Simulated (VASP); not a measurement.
Crystal: ReCl3.

```
Re Cl
1.0
     5.64950    0.00000    0.00000
     0.00000    5.64950    0.00000
     0.00000    0.00000    5.64950
Re Cl
2 6
Direct
  0.00000 0.00000 0.00000
  0.50000 0.50000 0.50000
  0.25000 0.00000 0.50000
  0.50000 0.75000 0.00000
  0.75000 0.00000 0.50000
  0.50000 0.25000 0.00000
  0.00000 0.50000 0.75000
  0.00000 0.50000 0.25000
```

The cell was built by a generator and needn't be a form met in nature.

- Program: VASP 6.6.1
- Task: relaxation of cell and atoms
- Functional: PBE
- Potentials or basis: VASP PAW PBE potentials, release 64 (Re, Cl)
- Cutoff: 600 eV
- k mesh: 6 × 6 × 6
- Occupations: fermi-dirac, width 0.0725 eV
- Spin: no spin polarisation

At the start: pressure -9.3 GPa; volume 22.54 Å³/atom.

How do energy, volume and symmetry change on relaxing?

Over 3 steps the energy falls by 148.4 meV/atom and the volume is 18.36 Å³/atom (-18.5 %); space group Pm-3n (No. 223, to 0.05 Å).

Step by step:
| step | energy change (eV) | largest force (eV/Å) | pressure (GPa) | volume (Å³) |
| --- | --- | --- | --- | --- |
| 1 | 0.0000 | 0.0000 | -9.26 | 180.31 |
| 2 | -1.1824 | 0.0000 | -0.78 | 148.40 |
| 3 | -1.1868 | 0.0000 | -0.04 | 146.88 |

Final structure:
```
Re Cl
1.0
     5.27616    0.00000    0.00000
     0.00000    5.27616    0.00000
     0.00000    0.00000    5.27616
Re Cl
2 6
Direct
  0.00000 0.00000 0.00000
  0.50000 0.50000 0.50000
  0.25000 0.00000 0.50000
  0.50000 0.75000 0.00000
  0.75000 0.00000 0.50000
  0.50000 0.25000 0.00000
  0.00000 0.50000 0.75000
  0.00000 0.50000 0.25000
```

Caveat: the volume moved by over 15 % at a fixed basis, so the end points are rough.

Time and hardware: the PBE cell relaxation behind this (8 atoms in its input) took 43 min on one MPI rank of Intel Xeon Platinum 8259CL (Skylake/Cascade Lake). The command was `mpirun -np 1 vasp_std > vasp.out`. The host was shared, so the time is rough.
